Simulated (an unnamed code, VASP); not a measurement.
One calculation of Ni, two programs

```
Ni
1.0
     4.50539    0.00000    0.00000
     0.00000    4.50539    0.00000
     0.00000    0.00000    4.50539
Ni
8
Direct
  0.00000 0.00000 0.00000
  0.50000 0.50000 0.50000
  0.25000 0.00000 0.50000
  0.75000 0.00000 0.50000
  0.50000 0.25000 0.00000
  0.50000 0.75000 0.00000
  0.00000 0.50000 0.25000
  0.00000 0.50000 0.75000
```

Alike in both runs: functional RPBE; k mesh 6 × 6 × 6; occupations fermi-dirac, width 0.1 eV; no spin polarisation.

The unnamed code relaxed the structure, and its values are those at the end. VASP's run is a single point on that final structure, the one shown.

|  | VASP | unnamed code |
| --- | --- | --- |
| version | VASP 6.6.1 | unnamed code |
| potentials or method | VASP PAW PBE potentials, release 64 (Ni) | plane waves (420 eV) with PAW, scalar-relativistic |
| plane-wave cutoff (eV) | 520 | 420 |
| valence electrons in the cell | 80 | 144 |

The unnamed code gave:

- pressure (GPa): 0.0

Q: Which values does VASP return?

A: Pressure (GPa): 0.2.

The two sets of potentials don't hold the same shells in valence.

Caveats: the PAW data sets were made with another functional, which shifts forces and pressure a little (VASP); the run has no spin polarisation. Spin polarisation is off, so any magnetic state and its effect on volume and gap are missing.

How long it took:

|  | unnamed code | VASP |
| --- | --- | --- |
| wall time | 11 s | not given |
| run on | 4 threads | 1 core |
| processor | Arm Neoverse V1 | AMD EPYC 7R13 (Zen 3) |
| launch command | `dft run input.yaml --threads 4 --pin off --max-ram 8192MiB --backend cpu --events-out ev --progress --plain --runs-dir out` | `mpirun -np 1 vasp_std > vasp.out` |

Each time is that of a single run on a host shared with other jobs, which can slow it. The unnamed code's time covers its whole relaxation, of 5 steps. The unnamed code was a development build. These times show the scale of the cost.
